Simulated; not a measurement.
**Calculated with an electronic-structure code: CSe₂, settings compared**

Launch command:

```bash
dft run input.yaml --threads 1 --pin off --max-ram 2560MiB --backend cpu --events-out ev --progress --plain --runs-dir out
```

The input file (plane waves):

```yaml
crystal:
  lattice:
    - [3.117754, 2.795868, 0.0]
    - [3.117754, -2.795868, 0.0]
    - [0.0, 0.0, -8.62757]
  atoms:
    - { symbol: C, position: [0.0, 0.0, 0.0] }
    - { symbol: C, position: [0.5, 0.5, 0.5] }
    - { symbol: Se, position: [0.2237, 0.7763, 0.8732] }
    - { symbol: Se, position: [0.2763, 0.7237, 0.3732] }
    - { symbol: Se, position: [0.7763, 0.2237, 0.1268] }
    - { symbol: Se, position: [0.7237, 0.2763, 0.6268] }
  symmetry: { tolerance: 0.0003 }
kpoints:
  mp_grid: { grid: [4, 4, 2], shift: [0, 0, 0] }
magnetization:
  spin_polarized: false
scf:
  occupations: { method: fermi_dirac }
hamiltonian:
  pseudopotentials: { kind: paw }
  xc: pbe
basis:
  ecutwfc: 420
output:
  forces: true
  stress: true
  eigenvalues: true
```

Origin of the cell: a known structure type with other elements, at an estimated volume, so it need not be a known compound.

The smearing width isn't typed, so it takes its default of 0.1 eV.

Output of this run (shortened):

```
SCF iter   1: F=—  HF=-22373.718402 eV  Δρ=1.42e-3  dr2=2.97e-3
SCF iter   2: F=—  HF=-22373.719984 eV  Δρ=8.58e-4  dr2=1.05e-3
SCF iter   3: F=—  HF=-22373.720711 eV  Δρ=4.17e-4  dr2=3.18e-4
SCF iter   4: F=—  HF=-22373.720875 eV  Δρ=1.02e-4  dr2=2.01e-5
SCF iter   5: F=—  HF=-22373.720935 eV  Δρ=5.24e-5  dr2=4.83e-6
SCF iter   6: F=—  HF=-22373.720938 eV  Δρ=1.68e-5  dr2=6.20e-7
SCF iter   7: F=-22373.720938 eV  HF=-22373.720938 eV  Δρ=4.43e-6  dr2=4.35e-8
SCF 1 converged in 7 iterations: F = -22373.720938 eV  dr2 = 4.35e-8
SCF converged after 7 iterations
Free energy (F): -22373.720938 eV
Harris-Foulkes:  -22373.720938 eV  (|F-HF|=3.08e-8)
Internal energy: -22373.720855 eV  (E = F + TS)
E sigma→0 (E₀):  -22373.720897 eV
Entropy (-TS):   -0.000083 eV (-0.014 meV/atom)
Fermi energy:    5.306100 eV
--- Per-component energies (eV) ---
  E_band       = -1772.024214
  E_kinetic    = 645.071752
  E_local      = -11174.333213  (includes V_loc(G=0)·N_el)
  E_nonlocal   = -2323.918150
  E_hartree    = 5361.595995
  E_xc         = -508.315365
  E_vxc        = -505.042934  (∫ρ·V_xc dr)
  E_paw        = -7843.364008  (= ΣΔE_a)
  E_vpaw       = 863.004432  (= ΣTr[D̂ρ^β])
  E_aug_tail   = -0.002414  (compensation charges beyond the density's cutoff)
  E_ewald      = -6530.455451
  E_smearing   = -0.000083  (= −TS)
  Σ components = -22373.720938   (vs F -22373.720938, Δ=0.00e0)
--- Forces (eV/Å), atoms counted from 1 ---
  atom   1  C      0.000000    -0.000000     0.000000
  atom   2  C      0.000000     0.000000     0.000000
  atom   3  Se     0.000000     1.358742     1.212463
  atom   4  Se     0.000000    -1.358742     1.212463
  atom   5  Se     0.000000    -1.358742    -1.212463
  atom   6  Se     0.000000     1.358742    -1.212463
  max |Σ_I F_I| component: 2.22e-16 eV/Å
--- Stress (GPa, compression-positive) ---
        2.637138       0.000000       0.000000
        0.000000       9.795113       0.000000
        0.000000       0.000000       8.229470
  P = ⅓ Tr σ = 6.8872 GPa (68.872 kbar)
```

The same input was run again with these changes:

1. `basis.ecutwfc` 420 → "29.4 Ry"
2. `hamiltonian.xc` pbe → revpbe; `basis.ecutwfc` 420 → "33.1 Ry"; `hamiltonian.pseudopotentials` { kind: paw } → { kind: paw, source: jth }
3. `kpoints.mp_grid.shift` [0, 0, 0] → [0.5, 0.5, 0.5]; `scf.n_extra_bands` default → 8
4. `kpoints.mp_grid.grid` [4, 4, 2] → [4, 3, 3]; `scf.max_iter` default → 60

```json
{"run": "base", "end": "converged", "SCF iterations": "7", "P (GPa)": "6.89", "max force component (eV/Å)": "1.359", "moment (μB)": "–", "ΔE(σ→0) (meV/atom)": "0"}
{"run": "1", "end": "converged", "SCF iterations": "7", "P (GPa)": "6.89", "max force component (eV/Å)": "1.361", "moment (μB)": "–", "ΔE(σ→0) (meV/atom)": "1.24"}
{"run": "2", "end": "converged", "SCF iterations": "8", "P (GPa)": "8.76", "max force component (eV/Å)": "1.553", "moment (μB)": "–", "ΔE(σ→0) (meV/atom)": "–"}
{"run": "3", "end": "converged", "SCF iterations": "7", "P (GPa)": "6.92", "max force component (eV/Å)": "1.346", "moment (μB)": "–", "ΔE(σ→0) (meV/atom)": "1.40"}
{"run": "4", "end": "converged", "SCF iterations": "7", "P (GPa)": "6.81", "max force component (eV/Å)": "1.366", "moment (μB)": "–", "ΔE(σ→0) (meV/atom)": "-3.15"}
```

Energies are compared only where functional, datasets, charge and starting cell are the same.

Not properties of the system: run 4 (a mesh that breaks the symmetry).

Run 1: the cutoff lies below the datasets' advice.
Run 2: forces of this functional can be a tenth off on datasets made under PBE; the cutoff lies below the datasets' advice.
Run 4: the k mesh keeps only part of the crystal's symmetry.

The base run ran for 5.2 s on 1 thread of Arm Neoverse V2, with other jobs on the host, peak memory 0.38 GiB, from the program's own first density.
